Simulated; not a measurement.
Method: DFT PBE, scalar-relativistic, plane waves, PAW. All cells share a 420 eV cutoff and Γ-centred k meshes spaced at most about 0.3 Å⁻¹ (about 0.25 or finer for metals, 2π included). No spin polarisation.

All energies are static (0 K, no zero-point motion).

Two forms of Cd₂TeSe₅ were relaxed alike.

A.

Space group Pmm2 (No. 25). a = 4.395 Å, b = 4.604 Å, c = 14.388 Å, α = 90.00°, β = 90.00°, γ = 90.00°
| atom | site | symmetry | x | y | z |
| --- | --- | --- | --- | --- | --- |
| Cd | 1a | mm2 | 0.0000 | 0.0000 | 0.0118 |
| Cd | 1d | mm2 | 0.5000 | 0.5000 | 0.0052 |
| Te | 1a | mm2 | 0.0000 | 0.0000 | 0.3692 |
| Se | 1b | mm2 | 0.0000 | 0.5000 | 0.1184 |
| Se | 1c | mm2 | 0.5000 | 0.0000 | 0.9004 |
| Se | 1c | mm2 | 0.5000 | 0.0000 | 0.4650 |
| Se | 1d | mm2 | 0.5000 | 0.5000 | 0.6277 |
| Se | 1b | mm2 | 0.0000 | 0.5000 | 0.7022 |

B.

Space group Cmm2 (No. 35). a = 9.696 Å, b = 10.286 Å, c = 4.654 Å, α = 90.00°, β = 90.00°, γ = 90.00°
| atom | site | symmetry | x | y | z |
| --- | --- | --- | --- | --- | --- |
| Cd | 4c | ..2 | 0.2500 | 0.2500 | 0.9621 |
| Te | 2a | mm2 | 0.0000 | 0.0000 | 0.8350 |
| Se | 2b | mm2 | 0.5000 | 0.0000 | 0.4621 |
| Se | 4e | m.. | 0.5000 | 0.2196 | 0.6796 |
| Se | 4d | .m. | 0.2153 | 0.0000 | 0.1797 |

Problem. Which would you expect to be lower, and how large is the difference?

Solution. B is lower, by 70 meV/atom. A has space group Pmm2 (No. 25), 36.4 Å³/atom and a gap of 0.23 eV on its mesh; B has space group Cmm2 (No. 35), 29.0 Å³/atom and no gap. Counting Se atoms around Cd and Te (those within 1.25 times the shortest such distance or 1.15 times the sum of covalent radii; a plus sign parts nearer from farther groups), A has Cd 4, Te 2 and B has Cd 4, Te 2+2. A holds Se–Se chains (shortest 2.44 Å); B holds Se–Se units of three or more atoms (shortest 2.48 Å). Both come from invented guesses. The lowest form computed isn't among them: it has space group I4/m (No. 87), 25.8 Å³/atom and lies 23 meV/atom below the best shown.

Weakly bound directions are ill-defined at this level, which has no dispersion term (Pmm2, Cmm2), and this can change margins and order among such cells. These runs have no spin–orbit coupling, which can matter for Te. Kohn–Sham gaps at this level usually fall short of measured ones. The missing spin–orbit coupling can work the other way here. Cells relaxed within their symmetry can be saddle points. Some structure types and database cells were kept out of the candidates from the start, so a known form may be missing.
